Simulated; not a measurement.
**As: the cell at several levels of theory**

One table from this session's results is given with a row withheld; the runs are named, their logs left out.

Code: an electronic-structure code. PAW datasets, plane waves, zero pressure. The cell comes from a prototype generator: it can be a known phase or a hypothetical one. Spin polarisation is off.

## The structure to begin with

The sheet's in-plane cell has a = 3.448 Å, b = 3.448 Å (γ = 120.0°), and its outermost atoms lie 1.31 Å apart along the normal. Around As lie 3 As at 2.38 Å.

The structure in full:

```cif
data_structure
_symmetry_space_group_name_H-M 'P 1'
_symmetry_Int_Tables_number 1
_cell_length_a 3.4479
_cell_length_b 3.4479
_cell_length_c 17.0000
_cell_angle_alpha 90.000
_cell_angle_beta 90.000
_cell_angle_gamma 120.000
_cell_volume 175.02
loop_
_atom_site_label
_atom_site_type_symbol
_atom_site_fract_x
_atom_site_fract_y
_atom_site_fract_z
_atom_site_occupancy
As1 As 0.33333 0.66667 0.50000 1
As2 As 0.66667 0.33333 0.57693 1
```
Two periodic directions, a and b.

Set-up of the first run:

input.yaml

```yaml
crystal:
  lattice:
    - [3.4478941, 0.0, 0.0]
    - [-1.72394705, 2.9859638802, 0.0]
    - [0.0, 0.0, 17.0]
  atoms:
    - { symbol: As, position: [0.3333333333, 0.6666666667, 0.5] }
    - { symbol: As, position: [0.6666666667, 0.3333333333, 0.5769307] }
  periodic: [true, true, false]
kpoints:
  mp_grid: { grid: [12, 12, 1] }
hamiltonian:
  xc: pbe
scf:
  occupations: { method: fermi_dirac, width: 0.02 }
relax:
  f_tol: 0.005
  cell: {}
```

Steps of the session up to this table: Relaxing with PBE; Relaxation with r2SCAN; PBEsol: cell and atoms; Relaxation with LDA; Relaxation with HSE06.

One of the session's tables, all rows but one given; the rest of the session is left out.

| level | a (Å) | area (Å²/atom) |
| --- | --- | --- |
| PBE | 3.604 | 5.625 |
| r2SCAN | 3.575 | 5.534 |
| PBEsol | 3.544 | 5.438 |
| LDA | ? | ? |
| HSE06 | 3.573 | 5.529 |

**Question.** Estimate the row for LDA.

As computed: a (Å): 3.513; area (Å²/atom): 5.344. In the column «a (Å)» it is the lowest.

The first relaxation changed the area by +9.3 % from the start. LDA gives the smallest cell and PBE the largest; they differ by 5.3 % in area, a mean of 2.6 % in length. The meshes differ: PBE 12×12×1, r2SCAN 12×12×1, PBEsol 12×12×1, LDA 12×12×1, HSE06 6×6×1.

To keep in mind: Warnings in the runs' records: band table not solved further, slab cell height set.

Wall time of the runs with 2 atoms in the input: LDA relaxation, 6.5 s; PBEsol relaxation, 12 s; r2SCAN relaxation, 36 s; PBE relaxation, 39 s; HSE06 relaxation, 1.7 min. They ran on one NVIDIA H100 GPU, with 2 threads of AMD EPYC 7R13 (Zen 3). Each time covers all that its run computed. The hosts were shared, and the program was a development build.
